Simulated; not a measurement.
All numbers below come from DFT PBE, scalar-relativistic, plane waves, PAW. Settings: cutoff 420 eV, Γ-centred meshes spaced at most about 0.3 Å⁻¹ (2π included), Gaussian smearing. No spin polarisation.

Temperature and zero-point effects are left out.

Problem. Which of these relaxed structures of HfMg₂O₄ is the lowest in energy?
A.

Space group Fd-3m:1 (No. 227). a = 8.689 Å, b = 8.689 Å, c = 8.689 Å, α = 90.00°, β = 90.00°, γ = 90.00°
```
atom  site  symmetry       x       y       z
  Mg   16d      .-3m  0.1250  0.8750  0.3750
  Hf    8a      -43m  0.5000  0.0000  0.5000
   O   32e       .3m  0.1314  0.8686  0.1314
```

B.

Space group Pbam (No. 55). a = 5.201 Å, b = 10.031 Å, c = 3.124 Å, α = 90.00°, β = 90.00°, γ = 90.00°
```tsv
atom	site	symmetry	x	y	z
Mg	4h	..m	0.0142	0.2881	0.5000
Hf	2a	..2/m	0.5000	0.5000	0.0000
O	4g	..m	0.7306	0.6730	0.0000
O	4h	..m	0.2943	0.5894	0.5000
```

Solution. A. The other, B, lies 27 meV/atom higher. Forms: A spinel type, Fd-3m; B Pbam. Counting O atoms around Hf and Mg (those within 1.25 times the shortest such distance or 1.15 times the sum of covalent radii): A has Hf 4, Mg 6; B has Hf 6, Mg 6. Both come from invented guesses. The lowest form computed isn't among them: it has space group Imma (No. 74), 12.0 Å³/atom and lies 11 meV/atom below the best shown.

These runs have no spin–orbit coupling, which can matter for Hf. Cells relaxed within their symmetry can be saddle points. Some candidate types were left out of the draw beforehand, so a known form may be missing.
